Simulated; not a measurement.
Wurtzite CdTe: a single-point calculation (r2SCAN+SOC). The cell was relaxed with r2SCAN and then strained, so it isn't that functional's minimum.

```yaml
crystal:
  lattice:
    - [4.6341083886, 0.0, 0.0]
    - [-2.3170541943, 4.0132555884, 0.0]
    - [0.0, 0.0, 7.5963141369]
  atoms:
    - { symbol: Cd, position: [0.3333333333, 0.6666666667, 0.0002655695] }
    - { symbol: Cd, position: [0.6666666667, 0.3333333333, 0.5002655695] }
    - { symbol: Te, position: [0.3333333333, 0.6666666667, 0.3747344305] }
    - { symbol: Te, position: [0.6666666667, 0.3333333333, 0.8747344305] }
kpoints:
  mp_grid: { grid: [6, 6, 4] }
  band_path:
    path:
      - [0.0, 0.0, 0.0]
      - [0.5, 0.0, 0.0]
      - [0.3333333333, 0.3333333333, 0.0]
      - [0.0, 0.0, 0.5]
      - [0.5, 0.0, 0.5]
      - [0.3333333333, 0.3333333333, 0.5]
    npoints: 1
hamiltonian:
  xc: r2scan
scf:
  occupations: { method: fermi_dirac, width: 0.02 }
  n_extra_bands: 10
magnetization:
  noncollinear: true
  spin_orbit: true
output:
  forces: true
  stress: true
  eigenvalues: true
```

In the abridged output below, numbers in square brackets stand for lines, or ends of lines, that were taken out.
```
scf.n_extra_bands = 10 over 72 filled bands (N_el = 72.0): the run solves 82 bands
Pseudopotential: Cd, paw_fr, valence charge 20, recommended cutoff 500 eV (meta_gga)
Pseudopotential: Te, paw_fr, valence charge 16, recommended cutoff 500 eV (meta_gga)
Functional definition: r2SCAN
Crystal: 4 atoms, lattice volume = 141.275 Å³
Basis set: ecut = 500 eV, 3633 PW (Γ)
Symmetry: 12 space group operations + 12 with time reversal
Magnetic group: BNS 186.204 (UNI 1434)
k-points: 21 of 144 (time reversal used)
NSCF: frozen V_eff on 6 k-points
Free energy (F): -30489.317511 eV
[1]
--- Per-component energies (eV) ---
  E_band       = -1685.483833
  E_kinetic    = 1371.236167
  E_local      = -11025.387189
  E_nonlocal   = -554.067208
  E_hartree    = 5547.350797
  E_xc         = -566.831188
  E_vxc        = -715.015378
  E_paw        = -17545.469460
  E_vpaw       = -1905.440998
  E_vtau       = 48.494466
  E_ewald      = -7715.613881
  E_core_change = -0.535485
--- Stress (GPa, compression-positive) ---
[2]
--- Band table (eV; the first three rows and the last of 21) ---
[3]
```

The rows of the band table are 0: (0, 0, 0) = Γ, 1: (0, 0, 1/4), 2: (0, 0, -1/2) = A, 20: (1/3, 1/3, -1/2) = H.

Question: Fill in the blanks. They hold the Fermi energy and the band table, the stress.

Answer:
```
[1]
Fermi energy:    7.451297 eV
[2]
       -0.037840       0.000000       0.000000
        0.000000      -0.037840       0.000000
        0.000000       0.000000      -0.034157
  P = ⅓ Tr σ = -0.0366 GPa (-0.366 kbar)
[3]
  k-point 0: bands = […, 6.1202, 6.1202, 6.1967, 6.1967, 6.9335, 6.9335, 6.9768, 6.9768, 7.9235, 7.9235, 8.7421, 8.7421, 11.5301, 11.5301, …]
  k-point 1: bands = […, 5.7878, 5.7878, 6.2993, 6.2993, 6.3848, 6.3848, 6.8488, 6.8488, 8.8164, 8.8164, 8.8678, 8.8678, 11.5876, 11.5876, …]
  k-point 2: bands = […, 6.0455, 6.0455, 6.0455, 6.0455, 6.5615, 6.5615, 6.5615, 6.5615, 9.1282, 9.1282, 9.1282, 9.1282, 12.0442, 12.0442, …]
  k-point 20: bands = […, 4.1415, 4.1415, 4.4599, 4.4599, 5.5298, 5.5298, 5.6710, 5.6710, 9.9334, 9.9334, 10.0387, 10.0387, 11.9742, 11.9742, …]
```
The trailing digits, and the zero of the energies, depend on the potentials and thresholds.

With r2SCAN+SOC the gap is 0.95 eV and direct, at Γ. Edges are sought over the mesh and the listed points. The mean stress is close to zero (-0.04 GPa).

Wall time 12 s on 1 × NVIDIA H100 80GB HBM3 with 2 threads of AMD EPYC 7R13 Processor (Zen 3) (shared host); peak host memory 1.3 GiB.

Simulation only: non-magnetic, and no claim that this is the phase found in nature.
